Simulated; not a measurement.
# Re/AlN/Al: current against voltage, part 4 of 5

Wanted: I(V) for Re/AlN/Al. The lower electrode is Re hcp(0001), the upper one Al fcc(111); the barrier is AlN rock salt(111) (Al and Al faces). In the first transport cell, after relaxation, the nearest pair of electrode and barrier is Re–Al at 2.73 Å, at a slant, at the lower face and Al–Al at 2.78 Å, at a slant, at the upper one. All share a net of side 2.77 Å, which strains the lower electrode by +0.0 %, the upper one by -3.0 % and the barrier by -3.8 %, against typed lattice constants near PBE's. The first steps treat the bulk electrodes alone.

PBE DFT, plane waves, PAW files (the session's first sound run).

So far. Step 4 (Relaxation): The largest force component on a free atom ends at 0.017 eV/Å. At one or more of this run's solves the program warned of density in the dipole ramp over its bound, where dipole, forces and levels can be off. Step 5 (The voltage sweep): All 5 points reached self-consistency. On every other mesh point the currents change by up to 13 %. The leads' potential repeats within 84 meV, on the large side, so longer leads could move the currents.

**6. Transmission over a wide range of energy**

This step: PBE DFT, plane waves, PAW files; ballistic transmission by layer matching between semi-infinite leads.

System of this step: Re/AlN/Al. The cell holds 26 atoms: 11 Re, 12 Al and 3 N. Its edges and angles: a = 2.770 Å, b = 2.770 Å, c = 64.754 Å, α = 90.0°, β = 90.0°, γ = 120.0°. Regions: left electrode, 11 atoms (11 Re); barrier, 7 atoms (4 Al and 3 N); right electrode, 8 atoms (8 Al). Vacuum lies along c.

The relaxed core is set between ideal electrode layers (this cell holds 7 atomic planes between the electrodes; where that differs from the relaxed slab, whole periods were copied in or cut out without a new relaxation), which the solver continues as semi-infinite leads. A wide energy window on a coarse mesh (18×18) shows where the Fermi level lies against the barrier's bands; the projected density of states shows how far the metals' states reach in.

The input, input.yaml:

```yaml
crystal:
  lattice:
    - [2.77, 0.0, 0.0]
    - [-1.385, 2.3988903685, 0.0]
    - [0.0, 0.0, 64.7544758031]
  atoms:
    - { symbol: Re, position: [0.33333333, 0.66666667, 0.1081006357] }
    - { symbol: Re, position: [0.0, 0.0, 0.1427472482] }
    - { symbol: Re, position: [0.33333333, 0.66666667, 0.1773938607] }
    - { symbol: Re, position: [0.0, 0.0, 0.2120404731] }
    - { symbol: Re, position: [0.33333333, 0.66666667, 0.2466870856] }
    - { symbol: Re, position: [0.0, 0.0, 0.2813336981] }
    - { symbol: Re, position: [0.33333333, 0.66666667, 0.3159803106] }
    - { symbol: Re, position: [0.0, 0.0, 0.350626923] }
    - { symbol: Re, position: [0.33333333, 0.66666667, 0.3852735355] }
    - { symbol: Re, position: [0.0, 0.0, 0.419920148] }
    - { symbol: Re, position: [0.33333333, 0.66666667, 0.4534027355] }
    - { symbol: Al, position: [0.66666667, 0.33333333, 0.4875084151] }
    - { symbol: "N", position: [0.0, 0.0, 0.5066319698] }
    - { symbol: Al, position: [0.33333333, 0.66666667, 0.5243499943] }
    - { symbol: "N", position: [0.66666667, 0.33333333, 0.543122073] }
    - { symbol: Al, position: [0.0, 0.0, 0.5609223956] }
    - { symbol: "N", position: [0.33333333, 0.66666667, 0.5795668908] }
    - { symbol: Al, position: [0.66666667, 0.33333333, 0.5978021925] }
    - { symbol: Al, position: [0.0, 0.0, 0.6329878789] }
    - { symbol: Al, position: [0.33333333, 0.66666667, 0.6700998724] }
    - { symbol: Al, position: [0.66666667, 0.33333333, 0.7070664544] }
    - { symbol: Al, position: [0.0, 0.0, 0.7440330364] }
    - { symbol: Al, position: [0.33333333, 0.66666667, 0.7809996183] }
    - { symbol: Al, position: [0.66666667, 0.33333333, 0.8179662003] }
    - { symbol: Al, position: [0.0, 0.0, 0.8549327823] }
    - { symbol: Al, position: [0.33333333, 0.66666667, 0.8918993643] }
kpoints:
  mp_grid: { grid: [12, 12, 1] }
scf:
  occupations: { method: fermi_dirac, width: 0.1 }
  max_iter: 150
hamiltonian:
  xc: pbe
output:
  transmission:
    kmesh: [18, 18]
    e_range: [-2, 3]
    de: 0.1
    leads: [[4, 6], [22, 23]]
  dos: { projected: true, e_range: [-6, 5], de: 0.05 }
  write_potential: true
  write_density: true
  volumetric_format: npy
```

Launch:

```sh
> dft run input.yaml --threads 4 --pin off --max-ram 16384MiB --backend cpu --events-out ev --progress --plain --runs-dir out
```

Numbers of over 12 decimals in the logs are rounded to 6 here.

What it wrote:

```text
[...]
Crystal: 26 atoms, lattice volume = 430.289 Å³
Basis set: ecut = 420 eV, 8461 PW (Γ)
Bands: 134, of which v1, the nominal top of the filled ones, is band 108 counted from 1 (107 counted from 0)
Symmetry: 6 space group operations
[...]
k-points: 19 of 144 (time reversal used)
[...]
SCF iter   1: F=—  HF=-127155.986130 eV  |F-HF|=—  |Δ(HF+E_count)|=         —  Δρ=1.35e-2  dr2=1.57e2  ethr=1.77e-3  ⟨swp⟩=7.9  Hψ=11717  notcnv=0  defer=11
[...]
SCF iter   9: F=-127155.578466 eV  HF=-127155.578466 eV  |F-HF|=1.38e-8  |Δ(HF+E_count)|=   1.75e-8  Δρ=1.23e-6  dr2=2.20e-8  ethr=4.63e-11  ⟨swp⟩=13.7  Hψ=7573  notcnv=0
SCF 1 converged in 9 iterations: F = -127155.578466 eV  dr2 = 2.20e-8
[...]
transmission: 219 of 2183 steps passed
transmission: 437 of 2183 steps passed
[...]
transmission: 2183 of 2183 steps passed
[...]
SCF converged after 9 iterations
Free energy (F): -127155.578466 eV
[...]
Internal energy: -127155.138946 eV  (E = F + TS)
E sigma→0 (E₀):  -127155.358706 eV
Entropy (-TS):   -0.439520 eV (-16.905 meV/atom)
Fermi energy:    12.467272 eV
[...]
--- Band table (eV; the first three rows and the last of 19) ---
  k-point 0: bands = [... 104 lower, 11.4350, 11.5865, 11.5865, 11.6945, 11.6945, 11.9190, 12.2406, 12.5443, ... 22 higher]
  k-point 1: bands = [... 104 lower, 11.4669, 11.6025, 11.6495, 11.8091, 11.8610, 11.9310, 12.0129, 12.2226, ... 22 higher]
  k-point 2: bands = [... 104 lower, 11.7216, 11.7518, 11.9268, 11.9658, 11.9735, 12.1965, 12.2390, 12.4499, ... 22 higher]
  k-point 18: bands = [... 104 lower, 11.1359, 11.4395, 11.8707, 12.2455, 12.2886, 12.3100, 12.3639, 12.3907, ... 22 higher]
--- Transmission ---
  basis      : 61 plane waves across, 59 finite elements along
  points     : 37, standing for a mesh of 18 x 18
  energies   : 51 from -2.000000 to 3.000000 eV about the Fermi level, 0.100000 eV apart; the leads are filled to 0.000000 eV, and channels, transmission and decay are at 0.000000 eV
  crystal 0  : Re2, at the sites [4, 6], period 4.4870 Å, over 22.44 Å; its Hamiltonian steps by up to 81.1 meV: too much for a lead, lay more layers or, if its atoms are ordered, name the step of that order
    offset         : up to 0.0000 Å between an atom of the period and one for which it stands
    channels       : 1.314815e0 a spin
    conductance    : none, the energies end too early or step too widely for 300 K: set another output.transmission.e_range or a lower de, or, where they end at an eighth of basis.ecutwfc, a higher one
    slowest decay  : 0.0114 /Å at (0.1111, 0.1111)
  crystal 1  : Al1, at the sites [22, 23], period 2.3938 Å, over 19.15 Å; its Hamiltonian steps by up to 7.7 meV
[...]
channels       : 1.299383e0 a spin
[...]
slowest decay  : 0.0635 /Å at (0.3333, 0.2778)
  junction   : crystal 0 to crystal 1, 17.79 to 47.68 Å
    transmission   : 1.152381e-2 a spin
[...]
```

The job ended after 1.7 min (4 threads of Arm Neoverse V2, shared host; peak memory 2.1 GiB).

This step gave:

* free energy: -127155.5785 eV
* Fermi energy: 12.47 eV
* level to which the leads are filled: 0 eV from the Fermi level
* transmission at the Fermi level (a spin, zone mean): 0.01152
* channels of the lower lead: 1.315
* channels of the upper lead: 1.299
* potential step in the lower lead: 81.1 meV
* potential step in the upper lead: 7.7 meV

One spin. Table of transmission, zone mean by energy, zero at the Fermi level:

energy (eV), transmission, zone mean and a bar:
```
    -2.00     0.0273 ##############################
    -1.90     0.0198 #####################
    -1.80     0.0274 ##############################
    -1.70     0.0208 ######################
    -1.60     0.0144 ###############
    -1.50     0.0139 ##############
    -1.30     0.0112 ###########
    -1.20     0.0273 ##############################
    -1.10     0.0250 ###########################
    -0.90     0.0114 ###########
    -0.80     0.0107 ##########
    -0.60     0.0090 #########
    -0.50     0.0121 ############
    -0.40     0.0135 ##############
    -0.30     0.0166 #################
    -0.20     0.0102 ##########
    -0.10     0.0153 ################
     0.00     0.0115 ###########
     0.20     0.0078 #######
     0.30     0.0073 ######
     0.40     0.0066 ######
     0.60     0.0052 ####
     0.70     0.0052 ####
     0.80     0.0050 ####
     1.00     0.0032 ##
     1.10     0.0031 ##
     1.20     0.0030 ##
     1.40     0.0025 #
     1.50     0.0024 #
     1.60     0.0020 
     1.80     0.0020 
     1.90     0.0019 
     2.10     0.0018 
     2.20     0.0018 
     2.30     0.0017 
     2.50     0.0023 #
     2.60     0.0031 ##
     2.70     0.0051 ####
     2.90     0.0105 ##########
     3.00     0.0131 #############
```

One spin. Open channels, zone mean against energy, zero at the Fermi level:

| energy (eV) | lower lead | upper lead |
| --- | --- | --- |
| -2.00 | 1.48 | 1.09 |
| -1.80 | 1.34 | 1.05 |
| -1.50 | 1.43 | 1.00 |
| -1.30 | 1.40 | 1.17 |
| -1.00 | 1.36 | 1.23 |
| -0.80 | 1.75 | 1.24 |
| -0.60 | 1.60 | 1.21 |
| -0.30 | 1.42 | 1.34 |
| -0.10 | 1.30 | 1.28 |
| 0.00 | 1.31 | 1.30 |
| 0.10 | 1.28 | 1.30 |
| 0.40 | 1.27 | 1.43 |
| 0.60 | 1.30 | 1.47 |
| 0.90 | 1.30 | 1.50 |
| 1.10 | 1.19 | 1.50 |
| 1.30 | 1.10 | 1.56 |
| 1.60 | 1.15 | 1.54 |
| 1.80 | 1.11 | 1.61 |
| 2.00 | 1.11 | 1.67 |
| 2.30 | 1.17 | 1.67 |
| 2.50 | 1.45 | 1.69 |
| 2.80 | 1.87 | 1.80 |
| 3.00 | 1.70 | 1.85 |

Transmission over k1 and k2. At 0.0000 eV from the Fermi level; zeros and values more than six decades under the largest are shown at that floor.

log10 of the mean of each cell; the least values stand at a floor. Values, 12 rows by 16 columns:
```
-1.6 -1.5 -1.5 -1.8 -3.6 -3.7 -2.2 -1.4 -1.5 -1.5 -1.7 -1.7 -1.7 -1.6 -1.9 -1.7
-2.0 -1.6 -1.3 -1.9 -3.5 -3.9 -3.8 -1.7 -1.8 -1.3 -2.0 -1.7 -1.7 -7.2 -2.5 -1.4
-2.6 -3.6 -3.4 -3.5 -4.4 -3.2 -3.4 -3.2 -4.2 -3.3 -3.6 -3.0 -2.5 -1.8 -2.1 -1.7
-2.3 -3.6 -3.9 -3.7 -3.1 -2.5 -3.0 -3.2 -2.5 -2.9 -3.6 -3.8 -3.1 -1.8 -2.0 -1.7
-1.7 -1.7 -1.8 -3.6 -3.3 -3.6 -3.7 -3.3 -4.5 -3.7 -3.5 -3.3 -3.5 -1.7 -1.7 -1.5
-1.4 -1.4 -1.5 -3.8 -3.4 -2.6 -3.0 -4.5 -2.0 -3.7 -2.8 -2.6 -3.8 -1.8 -1.5 -1.5
-1.6 -1.5 -1.5 -1.6 -3.5 -3.0 -3.5 -3.3 -4.5 -3.5 -3.4 -3.2 -3.2 -3.4 -1.4 -1.5
-2.0 -1.9 -2.1 -2.3 -3.7 -3.7 -3.6 -2.9 -2.5 -3.7 -2.9 -2.6 -3.1 -3.7 -3.7 -2.4
-2.1 -1.5 -1.7 -1.6 -2.6 -3.3 -3.8 -3.5 -3.8 -3.0 -3.2 -3.1 -4.4 -3.7 -3.7 -3.6
-2.0 -1.5 -7.2 -3.2 -1.6 -1.8 -2.1 -1.4 -4.2 -3.3 -3.7 -3.8 -3.5 -3.5 -1.4 -1.9
-1.7 -1.9 -1.9 -1.9 -1.8 -1.9 -1.8 -1.5 -1.4 -1.3 -2.6 -3.8 -3.6 -1.5 -1.4 -1.5
-1.4 -1.5 -1.8 -1.8 -1.9 -2.0 -1.8 -1.5 -1.4 -1.5 -2.0 -2.4 -2.7 -2.2 -1.8 -1.5
```
Columns: k1 (b1) from -0.5 to 0.444; rows upwards: k2 (b2) from -0.5 to 0.444.

Open channels of the lower lead over k1 and k2. At 0.0000 eV from the Fermi level.

Ten even steps from '0' (0.00) to '9' (3.00):
```
999333339999333339
399333333993333333
333333333333333333
333333663333333333
333333909333333333
333369300396333333
333360033300633339
993339030030933399
999333330303333399
999333903003093339
393333600333006333
333333369300396333
333333333390933333
333333333336633333
333333333333333333
333333339933333399
993333399993333399
993333339993333339
```
Columns: k1 (b1) from -0.5 to 0.444; rows upwards: k2 (b2) from -0.5 to 0.444.

Open channels of the upper lead over k1 and k2. At 0.0000 eV from the Fermi level.

Values, 12 rows by 16 columns, each cell a mean:
```
2.00 2.00 2.00 1.56 1.00 1.00 1.52 1.96 2.00 2.00 2.00 1.70 0.96 0.67 1.70 2.00
2.00 2.00 1.78 1.19 1.00 1.00 1.00 1.30 1.41 2.00 2.00 1.70 0.59 0.00 0.52 1.26
1.00 1.00 1.00 1.00 1.00 1.00 1.00 1.00 1.00 1.00 1.00 1.00 1.00 0.56 0.59 0.96
1.59 1.00 1.00 1.00 1.00 1.00 1.00 1.00 1.00 1.00 1.00 1.00 1.00 1.44 1.93 1.70
2.00 1.85 1.22 1.00 1.00 1.00 1.00 1.00 1.00 1.00 1.00 1.00 1.00 1.67 2.00 2.00
2.00 2.00 1.67 1.00 1.00 1.00 1.00 1.00 1.00 1.00 1.00 1.00 1.00 1.22 1.85 2.00
2.00 2.00 2.00 1.56 1.00 1.00 1.00 1.00 1.00 1.00 1.00 1.00 1.00 1.00 1.52 1.96
2.00 2.00 2.00 1.56 1.00 1.00 1.00 1.00 1.00 1.00 1.00 1.00 1.00 1.00 1.00 1.30
1.00 1.07 1.11 0.81 1.00 1.00 1.00 1.00 1.00 1.00 1.00 1.00 1.00 1.00 1.00 1.00
1.59 0.78 0.00 0.15 0.70 1.44 1.67 1.67 1.00 1.00 1.00 1.00 1.00 1.00 1.52 1.67
2.00 2.00 1.44 0.33 1.07 1.89 2.00 2.00 2.00 1.85 1.22 1.00 1.00 1.67 2.00 2.00
2.00 2.00 1.89 1.37 1.00 1.67 2.00 2.00 2.00 2.00 1.89 1.37 1.00 1.67 2.00 2.00
```
Columns: k1 (b1) from -0.5 to 0.444; rows upwards: k2 (b2) from -0.5 to 0.444.

Projected DOS an atom over height of the atomic layer and energy from the Fermi level. Layers: Re Re Re Re Re Re Re Re Re Re Re Al N Al N Al N Al Al Al Al Al Al Al Al Al; projections on atoms miss part of the total, and the computed bands can run out at the top of the range; a column is the mean of 2 neighbouring layers, the last of those left over.

Values in states/eV, 22 rows by 13 columns, each cell a mean:
```
0.94 0.85 0.78 0.82 0.83 0.39 0.02 0.02 0.13 0.30 0.32 0.30 0.38
0.90 0.66 0.73 0.66 0.68 0.37 0.01 0.02 0.16 0.34 0.32 0.40 0.45
1.01 0.61 0.64 0.61 0.60 0.35 0.01 0.02 0.17 0.36 0.43 0.40 0.47
0.80 0.50 0.47 0.52 0.44 0.37 0.01 0.01 0.16 0.42 0.44 0.43 0.46
0.74 0.56 0.55 0.55 0.46 0.33 0.01 0.01 0.17 0.36 0.40 0.39 0.44
0.79 0.60 0.61 0.63 0.57 0.35 0.01 0.01 0.12 0.31 0.30 0.28 0.36
0.85 0.73 0.73 0.72 0.70 0.40 0.02 0.01 0.12 0.34 0.34 0.36 0.39
1.01 0.86 0.85 0.80 0.83 0.55 0.05 0.02 0.16 0.44 0.44 0.45 0.55
1.15 1.06 1.07 1.13 1.21 0.92 0.09 0.02 0.10 0.33 0.36 0.35 0.33
1.35 1.38 1.49 1.46 1.46 0.74 0.06 0.02 0.14 0.38 0.40 0.38 0.41
1.77 1.29 1.15 1.20 1.31 0.74 0.07 0.03 0.11 0.29 0.28 0.30 0.35
1.28 1.23 1.31 1.23 1.31 0.77 0.21 0.10 0.16 0.38 0.38 0.36 0.38
1.30 1.41 1.42 1.46 1.12 0.72 0.34 0.22 0.19 0.37 0.33 0.34 0.35
0.84 0.59 0.51 0.54 0.63 0.52 0.37 0.31 0.31 0.36 0.31 0.33 0.33
0.81 0.92 0.96 0.94 0.92 0.72 0.59 0.47 0.43 0.40 0.47 0.46 0.41
1.20 1.19 1.14 1.09 1.04 0.53 0.56 0.51 0.51 0.29 0.26 0.25 0.28
0.93 0.99 0.97 1.02 0.98 0.64 0.47 0.51 0.53 0.35 0.33 0.35 0.37
0.79 0.88 0.94 0.91 0.92 0.52 0.39 0.63 0.56 0.33 0.30 0.29 0.33
0.82 0.74 0.74 0.75 0.79 0.55 0.35 0.56 0.43 0.35 0.36 0.36 0.33
1.14 1.02 1.02 1.06 1.07 0.58 0.33 0.36 0.38 0.30 0.31 0.31 0.30
0.79 0.91 0.94 0.92 0.93 0.53 0.41 0.43 0.42 0.26 0.23 0.24 0.26
0.68 0.84 0.83 0.82 0.86 0.46 0.33 0.31 0.41 0.28 0.30 0.29 0.29
```
Columns: height of the atomic layer (Å) from 8.12 to 56.6 (not evenly spaced); rows upwards: energy from the Fermi level (eV) from -6 to 2.9.

At the Fermi level the transmission is 0.012, as a zone mean for one spin on this coarse mesh. At the Fermi level the layers of this cell's barrier hold from 0.010 to 0.21 states an eV and atom. In the worse lead the potential repeats within 81 meV, which the program flags as too much for a lead, so G carries that doubt.

(Continued in part 5 of 5.)

[Logs are printed without paths, hosts, clocks, repeated set-up lines and the standing remarks that a program may print on its own settings, such as how far it seeks lower states.]

[Hosts, paths, dates, database ids (printed as entryN), source tags and the programs' standing remarks are cut or masked in the printed files.]
